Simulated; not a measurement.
## Calculated ⁹¹Zr NMR of the central transition for ZrO2

Cell: a structure deposited in the COD whose atoms were relaxed with PBE, the cell held.

```cif
data_ZrO2
_symmetry_space_group_name_H-M 'Pca2_1'
_symmetry_Int_Tables_number 29
_cell_length_a 5.2600
_cell_length_b 5.0680
_cell_length_c 5.0770
_cell_angle_alpha 90.000
_cell_angle_beta 90.000
_cell_angle_gamma 90.000
loop_
_atom_site_label
_atom_site_type_symbol
_atom_site_symmetry_multiplicity
_atom_site_Wyckoff_symbol
_atom_site_fract_x
_atom_site_fract_y
_atom_site_fract_z
Zr Zr 4 a 0.9690 0.7329 0.7535
O5 O 4 a 0.6315 0.9287 0.8894
O9 O 4 a 0.7672 0.4610 0.0011
```

One atom of each set is listed.

All values are calculated (DFT, LDA, plane waves and PAW (field gradients read without the response of the frozen cores, which leaves them typically 4 to 6 % off), scalar-relativistic, 420 eV cutoff, Γ-centred 4×5×5 k-points, Fermi–Dirac smearing 0.02 eV), not measured.

⁹¹Zr has I = 5/2 and Q = -176.0 mb (Pyykkö 2018); at 11.7 T its Larmor frequency is ν₀ = 46.5 MHz. Only the quadrupole interaction is simulated: positions count from each site's isotropic chemical shift, and shift anisotropy, dipolar and J coupling are left out.

**Question.** Simulate the second-order pattern (static powder, Gaussian broadening 10 kHz) of site Zr (7 O at 2.04–2.26 Å).

**Answer.** The calculation gives C_Q = -19.2 MHz and η = 0.82, so ν_Q = 2.87 MHz and the centre of gravity lies at -1248 ppm (-58.0 kHz).

```
offset (kHz)  height
      -316.0       0
      -303.5       0
      -290.9       8
      -278.4      27
      -265.9      29
      -253.4      30
      -240.8      30
      -228.3      31
      -215.8      32
      -203.3      33
      -190.8      34
      -178.2      36
      -165.7      37
      -153.2      39
      -140.7      40
      -128.1      42
      -115.6      45
      -103.1      47
       -90.6      50
       -78.0      54
       -65.5      59
       -53.0      66
       -40.5      78
       -27.9      96
       -15.4      85
        -2.9      81
         9.6      85
        22.2     100
        34.7      78
        47.2      50
        59.7      35
        72.3      32
        84.8      30
        97.3      28
       109.8      27
       122.3      26
       134.9      24
       147.4       7
       159.9       0
       172.4       0
```

At this cell the LDA pressure is -7 GPa, so with LDA the cell would shrink if it were relaxed. Without spin–orbit coupling (the program notes it for Zr) the gradients can shift by some per cent, and by up to a factor of two, as the program warns.

The run took 7.6 s of wall time (7.5 s of CPU time) and 0.47 GiB at its peak, on 1 thread of AMD EPYC 9R45 (Zen 5) (x86_64; 16 cores open to the job, memory cap 3.0 GiB, no GPU), a shared host with a load of 0.2 a core.
